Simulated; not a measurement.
**Quadrupolar parameters in Si₃Mo₅ under strain**

The cell is a COD entry, relaxed with PBE at fixed cell and then changed (z compressed by 2 %, ions relaxed).

```
CELL_PARAMETERS angstrom
-4.81000 4.81000 2.40100
4.81000 -4.81000 2.40100
4.81000 4.81000 -2.40100
ATOMIC_POSITIONS crystal
Si 0.75000 0.75000 0.00000
Si 0.25000 0.25000 0.00000
Si 0.16765 0.66765 0.83529
Si 0.66765 0.83235 0.50000
Si 0.83235 0.33235 0.16471
Si 0.33235 0.16765 0.50000
Mo 0.25000 0.75000 0.50000
Mo 0.75000 0.25000 0.50000
Mo 0.72414 0.57704 0.30118
Mo 0.57704 0.27586 0.85290
Mo 0.27586 0.42296 0.69882
Mo 0.42296 0.72414 0.14710
Mo 0.77586 0.07704 0.85290
Mo 0.92296 0.77586 0.69882
Mo 0.22414 0.92296 0.14710
Mo 0.07704 0.22414 0.30118
```

Atom numbers follow the list; atoms alike are taken as one site, whose name carries the number of the first.

Method: Kohn–Sham DFT, PBE, plane waves and PAW, scalar-relativistic, 420 eV cutoff, Γ-centred 8×8×8 k-points, Fermi–Dirac smearing 0.05 eV.

C_Q = eQV_zz/h, which is 24.18 MHz for Q = 1 b and V_zz = 10²¹ V/m²; η = (V_xx − V_yy)/V_zz.

Mo-97: I = 5/2, Q = 255.0 mb. Nuclear quadrupole moments: year-2017 set (Pyykkö).

```csv
site,atoms (order as listed),first shell,V_zz (10²¹ V/m²),η,C_Q (MHz)
Si1,"1, 2","2 Si at 2.40 Å, 8 Mo at 2.58 Å",3.10,0.00,–
Si3,"3, 4, 5, 6",10 Mo at 2.52–2.76 Å,3.52,0.39,–
Mo7,"7, 8","2 Mo at 2.40 Å, 4 Si at 2.58 Å",3.55,0.00,21.9
Mo9,"9, 10, 11, 12, 13, 14, …","6 Si at 2.52–2.76 Å, 9 Mo at 2.70–3.22 Å",-3.50,0.91,-21.6
```

An axis of threefold or higher order runs through Si1 and Mo7, so V_zz lies along it and η is zero.

Si has no stable isotope with a ground-state quadrupole moment in the table, so no C_Q is given.

The run finds no gap above 0.1 eV (a metal, or nearly one), so the gradients can move by 10 % or more with the k-mesh. Without spin–orbit coupling (the program notes it for Mo) the gradients can shift by some per cent, and by up to a factor of two, as the program warns. At this changed cell the PBE pressure is 9 GPa.

The relaxation (3 steps) took 40 s of wall time (2.5 min of CPU time) and 1.6 GiB at its peak, on 4 threads of Intel Xeon Platinum 8375C CPU @ 2.90GHz (Ice Lake) (x86_64; 16 cores open to the job, memory cap 8.0 GiB, no GPU), a shared host with a load of 0.3 a core.
